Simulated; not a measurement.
Theory: DFT PBE, scalar-relativistic, plane waves, PAW. All cells share a 420 eV cutoff and Γ-centred k meshes spaced at most about 0.3 Å⁻¹ (about 0.25 or finer for metals, 2π included). No spin polarisation.

Each guess is relaxed in cell and atoms at zero pressure, on a coarse mesh first where it starts far from rest and then on a converged one. The steps can't lower the symmetry of the start, but it can rise. Energies are static (0 K, no zero-point motion).

Two unrelaxed guesses for Al₃Cl:

A.

```cif
data_structure
_symmetry_space_group_name_H-M 'P6/mmm'
_symmetry_Int_Tables_number 191
_cell_length_a 4.1881
_cell_length_b 4.1881
_cell_length_c 5.9664
_cell_angle_alpha 90.000
_cell_angle_beta 90.000
_cell_angle_gamma 120.000
_cell_volume 90.63
loop_
_atom_site_label
_atom_site_type_symbol
_atom_site_symmetry_multiplicity
_atom_site_Wyckoff_symbol
_atom_site_fract_x
_atom_site_fract_y
_atom_site_fract_z
_atom_site_occupancy
Al1 Al 3 f 0.50000 0.00000 0.00000 1
Cl1 Cl 1 b 0.00000 0.00000 0.50000 1
```

B.

```cif
data_structure
_symmetry_space_group_name_H-M 'P6/mmm'
_symmetry_Int_Tables_number 191
_cell_length_a 4.5847
_cell_length_b 4.5847
_cell_length_c 4.5067
_cell_angle_alpha 90.000
_cell_angle_beta 90.000
_cell_angle_gamma 120.000
_cell_volume 82.04
loop_
_atom_site_label
_atom_site_type_symbol
_atom_site_symmetry_multiplicity
_atom_site_Wyckoff_symbol
_atom_site_fract_x
_atom_site_fract_y
_atom_site_fract_z
_atom_site_occupancy
Al1 Al 3 g 0.50000 0.00000 0.50000 1
Cl1 Cl 1 a 0.00000 0.00000 0.00000 1
```

Task: Do they relax into the same structure? If not, which is lower?

Result: Yes. Both fall into one structure. A: P6/mmm at 22.7 Å³/atom → P6/mmm at 20.9 Å³/atom; B: P6/mmm at 20.5 Å³/atom → P6/mmm at 20.9 Å³/atom. Conventional cell: a = 5.710 Å, c = 2.963 Å. Al is surrounded by 6 Al at 2.86–2.96 Å and 4 Cl at 3.22 Å; Cl has 2 Cl at 2.96 Å and 12 Al at 3.22 Å (long contacts).

Space group P6/mmm (No. 191). a = 5.710 Å, b = 5.710 Å, c = 2.963 Å, α = 90.00°, β = 90.00°, γ = 120.00°
```json
{"atom": "Al", "site": "3g", "symmetry": "mmm", "x": "0.5000", "y": "0.0000", "z": "0.5000"}
{"atom": "Cl", "site": "1a", "symmetry": "6/mmm", "x": "0.0000", "y": "0.0000", "z": "0.0000"}
```

Ends held by symmetry can be saddle points. This end isn't the lowest form computed: that has space group P-3m1 (No. 164) and lies 0.48 eV/atom below it. Even the lowest of the cells shown lies +0.22 eV/atom against the elements. Some types were kept out of the candidates beforehand, so the set may lack a known form.
